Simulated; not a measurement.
Computed with DFT PBE, scalar-relativistic, plane waves, PAW. Settings: cutoff 420 eV, Γ-centred meshes spaced at most about 0.3 Å⁻¹, and about 0.25 Å⁻¹ or finer for metals (2π included), Gaussian smearing. No spin polarisation.

Temperature and zero-point effects are left out.

Two relaxed structures of Sn5As:

A.

```
CELL_PARAMETERS angstrom
-2.93990 2.93990 4.70313
2.93990 -2.93990 4.70313
2.93990 2.93990 -4.70313
ATOMIC_POSITIONS crystal
Sn 0.67870 0.67870 0.00000
Sn 0.75000 0.25000 0.50000
Sn 0.32130 0.32130 0.00000
Sn 0.42367 0.92367 0.50000
Sn 0.07633 0.57633 0.50000
As 0.00000 0.00000 0.00000
```

B.

```
CELL_PARAMETERS angstrom
4.18348 0.00000 0.00000
-2.09174 3.62300 0.00000
0.00000 0.00000 22.21732
ATOMIC_POSITIONS crystal
Sn 0.00000 0.00000 0.37001
Sn 0.33333 0.66667 0.45822
Sn 0.66667 0.33333 0.28515
Sn 0.00000 0.00000 0.10468
Sn 0.33333 0.66667 0.19981
Sn 0.33333 0.66667 0.71485
Sn 0.00000 0.00000 0.62999
Sn 0.66667 0.33333 0.54178
Sn 0.00000 0.00000 0.89532
Sn 0.66667 0.33333 0.80019
As 0.66667 0.33333 0.04281
As 0.33333 0.66667 0.95719
```

**Question.** Which would you expect to be lower, and how large is the difference?

**Answer.** A is lower, by 23 meV/atom. A has space group I-4m2 (No. 119), 27.1 Å³/atom and no gap on its mesh; B has space group P-3m1 (No. 164), 28.1 Å³/atom and no gap. Counting Sn atoms around As (those within 1.25 times the shortest such distance or 1.15 times the sum of covalent radii; a plus sign parts nearer from farther groups), A has As 6+4 and B has As 3. The denser one is the lower, and pressure would at first widen the difference. Even the lower one lies +0.05 eV/atom against the reference forms of the elements (uncorrected), so neither is stable at this level. Both come from invented guesses. The lowest form computed isn't among them: it has Sn and As ordered on diamond sites, space group P3m1 (No. 156), 35.4 Å³/atom and lies 23 meV/atom below the best shown.

The k mesh leaves some 4 meV/atom of noise in the energy of each metallic cell. Cells relaxed within their symmetry can be saddle points. Some types were kept out of the candidates beforehand, so the set may lack a known form.
